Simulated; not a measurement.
TiAs:

```
Ti As
1.0
     3.58633    0.00000    0.00000
     0.00000    3.58633    0.00000
     0.00000    0.00000    2.80932
Ti As
1 1
Direct
  0.00000 0.00000 0.00000
  0.50000 0.50000 0.00000
```

The cell was built by a generator and needn't be a form met in nature.

Base run:

| Item | Value |
| --- | --- |
| Program | unnamed code |
| Functional | PBE |
| Potentials or basis | built-in PAW |
| Cutoff | 420 eV (not typed: the program's choice for these potentials) |
| k mesh | 6 × 6 × 7 |
| Occupations | fermi-dirac, width 0.05 eV |
| Spin | spin-orbit coupling, no magnetisation |

Its results: band gap on the k mesh none (metal or under the smearing width); pressure 4.6 GPa.

Task: The run is repeated on the same cell with these changes: functional from PBE to LDA. What comes out?

Result: Band gap on the k mesh none (metal or under the smearing width); pressure -2.9 GPa.

LDA binds more tightly than PBE, so the same cell stands under less pressure.

Caveats: the PAW data sets come from PBE, with cores solved anew for the run's functional, which leaves a small shift of forces and pressure (some runs).

Wall time of the runs with 2 atoms in the input: LDA band structure with spin-orbit coupling, 17 s; PBE band structure with spin-orbit coupling, 17 s. They ran on 2 threads of Arm Neoverse V1. This isn't a like-for-like benchmark. The hosts were shared, and the program was a development build.
